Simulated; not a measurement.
# Photoemission of a BP sheet with a substitutional Fe in every 6 sites

Aim: core-level components, unfolded bands and work function of a BP sheet with a substitutional Fe in every 6 sites.

Main program and level: unnamed code; DFT, PBEsol, plane-wave PAW, default files, scalar-relativistic.

## Step 1: The starting structure

The cell holds 2 atoms: 1 B and 1 P. Its edges and angles: a = 3.210 Å, b = 3.210 Å, c = 16.000 Å, α = 90.0°, β = 90.0°, γ = 120.0°. It derives from BP. Vacuum lies along c.

## Step 2: The plain sheet

The plain sheet, as typed and not relaxed, is the reference.

File input.yaml:

```yaml
crystal:
  lattice:
    - [3.21, 0.0, 0.0]
    - [-1.605, 2.7799415461, 0.0]
    - [0.0, 0.0, 16.0]
  atoms:
    - { symbol: B, position: [0.3333333333, 0.6666666667, 0.5] }
    - { symbol: P, position: [0.6666666667, 0.3333333333, 0.5] }
kpoints:
  mp_grid: { grid: [24, 24, 1] }
  band_path:
    path:
      - [0.3333333333333, 0.3333333333333, 0.0]
      - [0.0, 0.0, 0.0]
      - [0.5, 0.0, 0.0]
      - [0.3333333333333, 0.3333333333333, 0.0]
    npoints: 20
scf:
  occupations: { method: fermi_dirac, width: 0.03 }
  n_extra_bands: 8
hamiltonian:
  xc: pbesol
  pseudopotentials: { kind: paw }
output:
  forces: true
  write_potential: true
  volumetric_format: []
  efg: { contact_densities: true }
  dos:
    projected: true
    de: 0.05
    e_range: [-30, 12]
    method: { smearing: { sigma: 0.1, scheme: gaussian } }
  fatbands: true
```

Run with:

```sh
dft run input.yaml --threads 4 --pin off --max-ram 6144MiB --backend cpu --events-out ev --progress --plain --runs-dir out
```

Numbers of over 12 decimals in the logs are rounded to 6 here.

What it wrote:

```text
scf.n_extra_bands = 8 over 4 filled bands (N_el = 8.0): the run solves 12 bands
Engine: dft, x86_64-unknown-linux-gnu
Pseudopotentials: kind: paw
Pseudopotential: B, paw, valence charge 3, recommended cutoff 420 eV (normal), B.paw
Pseudopotential: P, paw, valence charge 5, recommended cutoff 420 eV (normal), P.paw
Functional definition: PBEsol
  exchange = pbesol_x
  correlation = pbesol_c
Crystal: 2 atoms, lattice volume = 142.778 Å³
Basis set: ecut = 420 eV, 2825 PW (Γ), exchange–correlation on 48×48×216 points (8 copies of the dense FFT grid, shifted against one another)
Bands: 12, of which v1, the nominal top of the filled ones, is band 4 counted from 1 (3 counted from 0)
Symmetry: 12 space group operations
Space group: P-6m2 (ITA 187), of the structure as read, at distance tolerance 5.2e-5 Å
k-points: 61 of 576 (time reversal used)
Non-local potential: B, projectors of the file, l = 0: 2, l = 1: 2, l = 2: 1
Non-local potential: P, projectors of the file, l = 0: 2, l = 1: 2, l = 2: 2
PAW form: soft (Blöchl's): semilocal exchange-correlation on the pseudo side does not see the compensation charge
PAW frozen core: B, regenerated for the run's functional, and the local potential with it (the file was generated under x = pbe(κ = 0.804, μ = 0.219515), c = pbe(β = 0.066725))
PAW frozen core: P, regenerated for the run's functional, and the local potential with it (the file was generated under x = pbe(κ = 0.804, μ = 0.219515), c = pbe(β = 0.066725))
PAW one-centre angular grid: B, 110 points (default); XC on 64 Gauss nodes
PAW one-centre angular grid: P, 110 points (default); XC on 64 Gauss nodes
Initial density: superposition of atomic densities (neutral atoms: chi_scale 0, normalization atom), corrected by the library's trained network
Initial wavefunctions: pseudopotential atomic-orbital guess
Functional: x = pbesol(κ = 0.804, μ = 0.123457), c = pbesol(β = 0.046)
SCF iter   1: F=—  HF=-892.619367 eV  |F-HF|=—  |Δ(HF+E_count)|=         —  Δρ=1.40e-3  dr2=2.62e-3  ethr=1.77e-3  ⟨swp⟩=6.9  Hψ=6389  notcnv=0  defer=11
preconditioner: auto → none  [insulator: Δε(μ)=0.846 eV  Ē_g=12.975 eV  σ=0.030 eV  W_gap=1.00  n_scr=8 (ndim 8)  ℏωp=8.8 eV  f_vac=0.700  D(μ)=0.00/eV (n_scr^D=0)  ε∞_Penn≈1.5]
SCF iter   2: F=—  HF=-892.621486 eV  |F-HF|=—  |Δ(HF+E_count)|=   2.12e-3  Δρ=6.02e-4  dr2=4.78e-4  ethr=3.28e-5  ⟨swp⟩=3.0  Hψ=1887  notcnv=0  defer=138
SCF iter   3: F=—  HF=-892.621938 eV  |F-HF|=—  |Δ(HF+E_count)|=   4.52e-4  Δρ=1.40e-4  dr2=3.85e-5  ethr=5.97e-6  ⟨swp⟩=2.8  Hψ=1148  notcnv=0  defer=138
SCF iter   4: F=—  HF=-892.621940 eV  |F-HF|=—  |Δ(HF+E_count)|=   1.67e-6  Δρ=5.20e-5  dr2=3.88e-6  ethr=4.82e-7  ⟨swp⟩=2.3  Hψ=823  notcnv=0  defer=138
SCF iter   5: F=—  HF=-892.621943 eV  |F-HF|=—  |Δ(HF+E_count)|=   2.98e-6  Δρ=1.81e-5  dr2=4.90e-7  ethr=4.85e-8  ⟨swp⟩=2.0  Hψ=1046  notcnv=0  defer=138
iter 6 met the thresholds in force, and the SCF goes on: an eigenvalue changes by 42.14 meV, over its tolerance of 10.00 meV (output.eigenvalues, Limitations)
SCF iter   6: F=-892.621944 eV  HF=-892.621944 eV  |F-HF|=9.29e-8  |Δ(HF+E_count)|=   9.55e-7  Δρ=3.09e-6  dr2=1.06e-8  ethr=1.25e-9  ⟨swp⟩=17.7  Hψ=6359  notcnv=0
SCF iter   7: F=-892.621944 eV  HF=-892.621944 eV  |F-HF|=5.64e-10  |Δ(HF+E_count)|=   9.64e-8  Δρ=1.48e-6  dr2=3.02e-9  ethr=1.32e-10  ⟨swp⟩=11.2  Hψ=4919  notcnv=0
SCF 1 converged in 7 iterations: F = -892.621944 eV  dr2 = 3.02e-9
  greatest PAW one-centre occupation: 0.774 electrons in one spin orbital (limit 2), on the P atom at site 1 (counted from 0), in its partial waves of l = 0
NSCF: frozen V_eff on 61 k-points
SCF converged after 7 iterations
an eigenvalue changed by more than its tolerance at an iteration that met the thresholds in force, so the SCF went on 1 time: the last check found none over its tolerance
Free energy (F): -892.621944 eV
Harris-Foulkes:  -892.621944 eV  (|F-HF|=5.64e-10)
Internal energy: -892.621944 eV  (E = F + TS)
E sigma→0 (E₀):  -892.621944 eV
Fermi energy:    -2.424644 eV
--- Per-component energies (eV) ---
  E_band       = -71.040621
  E_kinetic    = 118.343722
  E_local      = -1423.246427  (includes V_loc(G=0)·N_el)
  E_nonlocal   = 46.171944
  E_hartree    = 647.887804
  E_xc         = -92.179033
  E_vxc        = -97.617579  (∫ρ·V_xc dr)
  E_paw        = -629.759393  (= ΣΔE_a)
  E_vpaw       = -10.467501  (= ΣTr[D̂ρ^β])
  E_aug_tail   = 0.000000  (compensation charges beyond the density's cutoff)
  E_ewald      = 440.098631
  E_core_change = 0.060807  (= ΣΔE_core)
  E_smearing   = -0.000000  (= −TS)
  E_closure    = -0.000000  (closes the sum)
  Σ components = -892.621944   (vs F -892.621944, Δ=0.00e0)
--- Forces (eV/Å), atoms counted from 1 ---
  atom   1  B      0.00000000    -0.00000000     0.00000000
  atom   2  P      0.00000000    -0.00000000     0.00000000
  max |Σ_I F_I| component: 3.70e-16 eV/Å
--- PAW observables at the nuclei: V_zz in 10²¹ V/m², potentials from the cell's mean, atoms counted from 1 ---
  atom   1  B  V_zz =    +1.800508   η = 0.0000   by run symmetry: allowed
            electrostatic potential = -313.010489 V   contact ρ = 481.966807 e/Å³
  atom   2  P  V_zz =    +1.270893   η = 0.0000   by run symmetry: allowed
            electrostatic potential = -1483.097972 V   contact ρ = 15957.157475 e/Å³
--- Band table (eV; the first three rows and the last of 61) ---
  k-point 0: bands = [-16.5489, -7.0380, -4.4974, -4.4974, 0.9724, 1.7611, 1.7611, 2.2262, ... 4 higher]
  k-point 1: bands = [-16.5224, -7.0092, -4.6398, -4.5521, 1.0019, 1.7082, 1.8720, 2.2591, ... 4 higher]
  k-point 2: bands = [-16.4431, -6.9229, -5.0349, -4.7042, 1.0854, 1.5780, 2.1924, 2.3577, ... 4 higher]
  k-point 60: bands = [-13.1043, -10.7442, -9.1731, -2.8586, -1.9903, 3.4272, 4.4368, 5.5113, ... 4 higher]
```

Wall time 3.1 s (4 threads of Intel Xeon 6975P-C (Granite Rapids), shared host); peak memory 0.6 GiB; 11 s of CPU time.

Numbers from this step:

| Quantity | Value |
| --- | --- |
| free energy | -892.6219 eV |
| Fermi energy | -2.425 eV |
| gap by band count | 0.8683 eV |
| symmetry operations | 12 |
| zero of energy | Fermi level |
| share of occupied states in no projected shell | 0.0108 of the occupied states in the window |
| DOS at the Fermi level | 0 states/eV/cell |
| gap on the path | 0.868 eV |
| ionisation potential, upper face | 5.173 eV |
| upper vacuum level less the lowest empty level (Kohn–Sham affinity) | 4.305 eV |
| ionisation potential, lower face | 5.173 eV |

The electronic bands at the labelled points (eV, zero at the Fermi level; v1 is the highest filled band, c1 the lowest empty one):

| point | v4 | v3 | v2 | v1 | c1 | c2 | c3 | c4 |
| --- | --- | --- | --- | --- | --- | --- | --- | --- |
| K | -10.68 | -8.32 | -6.75 | -0.43 | 0.43 | 5.85 | 6.86 | 7.94 |
| halfway | -12.89 | -5.71 | -4.24 | -3.27 | 4.11 | 4.37 | 5.01 | 6.01 |
| Γ | -14.12 | -4.61 | -2.07 | -2.07 | 3.40 | 4.19 | 4.19 | 4.65 |
| halfway | -13.19 | -5.39 | -3.60 | -3.28 | 3.06 | 4.59 | 4.68 | 5.85 |
| M | -11.32 | -8.77 | -4.08 | -1.50 | 1.00 | 2.36 | 7.44 | 8.42 |
| halfway | -11.08 | -8.56 | -5.45 | -1.16 | 0.93 | 4.36 | 7.04 | 7.63 |
| K | -10.68 | -8.32 | -6.75 | -0.43 | 0.43 | 5.85 | 6.86 | 7.94 |

Of the projections kept (B1, P2, not projected), the largest for each band there; the rest of the weight can lie on other orbitals:

| point | v4 | v3 | v2 | v1 | c1 | c2 | c3 | c4 |
| --- | --- | --- | --- | --- | --- | --- | --- | --- |
| K | P2 0.56 | P2 0.53 | P2 0.50 | P2 1.00 | B1 0.96 | not projected 1.00 | not projected 0.48 | not projected 0.94 |
| Γ | P2 0.55 | P2 0.54 | B1 0.57 | B1 0.57 | not projected 0.99 | P2 0.55 | P2 0.55 | not projected 0.98 |
| M | P2 0.53 | P2 0.56 | B1 0.50 | P2 0.66 | B1 0.60 | B1 0.47 | not projected 0.97 | not projected 0.99 |
| K | P2 0.56 | P2 0.53 | P2 0.50 | P2 1.00 | B1 0.96 | not projected 1.00 | not projected 0.48 | not projected 0.94 |

The electronic bands as a text plot (rows in eV, shown from -8.4 to 5.3 only):

```
    5.1 |        ++++  + +++++++++++++++ + ++               +
    4.5 |          ++++++    +++++++     ++                +
    3.9 |           +  ++++++++++++++++++  ++             +
    3.3 |         ++       ++++++++++++++++  ++         ++
    2.8 |        +                         +++++++     +
    2.2 |       +                               +++++++
    1.6 |    +++                                  +
    1.0 |  ++                                      +++++++++++
    0.5 |++                                                   +++
   -0.1 |
   -0.7 |***                                                 ****
   -1.3 |   **                                       ********
   -1.8 |     ***              ***                ***
   -2.4 |        *         ***** ******        ***
   -3.0 |         ***   *****       ** ***  ***
   -3.6 |            ***  *           *  *******
   -4.1 |           *** *****        ****       ********
   -4.7 |         **   *     ********   **              **
   -5.3 |       **   **                   *               *
   -5.9 |    ***    *                      *               **
   -6.4 | ***     **                        *                ***
   -7.0 |*       *                           ***                *
   -7.6 |     ***                               *
   -8.1 |*****                                   **          ****
         K                      Γ                    M          K
```

This run's widths, added to any smearing of the DOS itself: Gaussian 0.1 eV, Lorentzian 0.05 eV plus 0.05 an eV of depth. The intensity by binding energy, zero at the Fermi level; values in % of the maximum within 13 eV:

| binding energy (eV) | 21.2 eV | 60 eV | 900 eV | 1486.7 eV | 5414.7 eV |
| --- | --- | --- | --- | --- | --- |
| -1 | 0.715 | 0.934 | 0.725 | 0.545 | 0.323 |
| 0 | 1.44 | 1.83 | 1.38 | 0.973 | 0.473 |
| 1 | 22.7 | 29.4 | 22.0 | 13.8 | 3.78 |
| 2 | 47.9 | 50.5 | 32.1 | 20.1 | 5.51 |
| 3 | 71.0 | 69.7 | 41.2 | 26.4 | 8.46 |
| 4 | 98.0 | 97.7 | 58.6 | 38.5 | 14.0 |
| 5 | 48.8 | 54.4 | 36.0 | 25.7 | 12.9 |
| 6 | 36.9 | 45.9 | 32.8 | 24.2 | 13.7 |
| 7 | 24.4 | 38.6 | 30.6 | 23.7 | 15.0 |
| 8 | 32.2 | 61.1 | 45.9 | 34.2 | 19.5 |
| 9 | 10.2 | 20.8 | 16.5 | 12.7 | 7.96 |
| 10 | 3.31 | 9.97 | 13.2 | 12.7 | 11.9 |
| 11 | 13.2 | 47.6 | 77.1 | 77.5 | 78.0 |
| 12 | - | 57.0 | 84.7 | 83.6 | 82.1 |
| 13 | - | 50.7 | 71.9 | 70.2 | 67.8 |
| 14 | - | 34.1 | 48.4 | 47.2 | 45.5 |
| 15 | - | 6.27 | 8.82 | 8.59 | 8.26 |

From the valence-band maximum. The planar mean, electrostatic potential by z:

| z (Å) | planar mean, electrostatic potential (eV) |
| --- | --- |
| 0.0 | 5.17 |
| 0.5 | 5.17 |
| 1.0 | 5.17 |
| 1.5 | 5.17 |
| 2.0 | 5.17 |
| 2.5 | 5.17 |
| 3.0 | 5.17 |
| 3.5 | 5.17 |
| 4.0 | 5.17 |
| 4.5 | 5.17 |
| 5.0 | 5.17 |
| 5.5 | 5.14 |
| 6.0 | 4.99 |
| 6.5 | 4.36 |
| 7.0 | 1.52 |
| 7.5 | -9.64 |
| 8.0 | -20.5 |
| 8.5 | -9.64 |
| 9.0 | 1.52 |
| 9.5 | 4.36 |
| 10.0 | 4.99 |
| 10.5 | 5.14 |
| 11.0 | 5.17 |
| 11.5 | 5.17 |
| 12.0 | 5.17 |
| 12.5 | 5.17 |
| 13.0 | 5.17 |
| 13.5 | 5.17 |
| 14.0 | 5.17 |
| 14.5 | 5.17 |
| 15.0 | 5.17 |
| 15.5 | 5.17 |

The spectra weight each projected shell by its atomic cross section (Dirac–Hartree–Slater) and angular factor, for linear light with the analyser at 30° from the polarisation. Broadening, on top of any smearing of the DOS itself: a Gaussian of 0.1 eV and a Lorentzian of 0.05 eV plus 0.05 times the binding energy (full widths), Fermi edge at 300 K. Each atom is damped by exp[−depth/(λ cos θ)], θ = 75° from the normal, λ from the universal curve. Curves are cut 10 eV under the photon energy, above any shell that the free atom's threshold puts out of reach, or at the lower edge of the window: 11.2 eV at 21.2 eV, 15.8 eV at 60 eV, 15.8 eV at 900 eV, 15.8 eV at 1486.7 eV and 15.8 eV at 5414.7 eV. Dipole terms alone, which is rough above 3 keV; no background, satellites or final-state effects.

Share of each shell in the spectrum's area (%), by photon energy:

| shell | 21.2 eV | 60 eV | 900 eV | 1486.7 eV | 5414.7 eV |
| --- | --- | --- | --- | --- | --- |
| B 2s | 8.4 | 21.9 | 10.8 | 9.5 | 6.1 |
| B 2p | 67.3 | 24.9 | 0.5 | 0.2 | 0.0 |
| P 3s | 0.4 | 16.5 | 49.5 | 61.2 | 84.1 |
| P 3p | 23.8 | 36.6 | 39.1 | 29.1 | 9.7 |

(Continued in part 2 of 5.)

[Logs are printed without paths, hosts, clocks, repeated set-up lines and the standing remarks that a program may print on its own settings, such as how far it seeks lower states.]

[Hosts, paths, dates, database ids (printed as entryN), source tags and the programs' standing remarks are cut or masked in the printed files.]

[Maps of the electrostatic potential energy from the program leave out the sawtooth potential of an applied field or a dipole correction, so their vacuum need not be flat; work functions include it.]
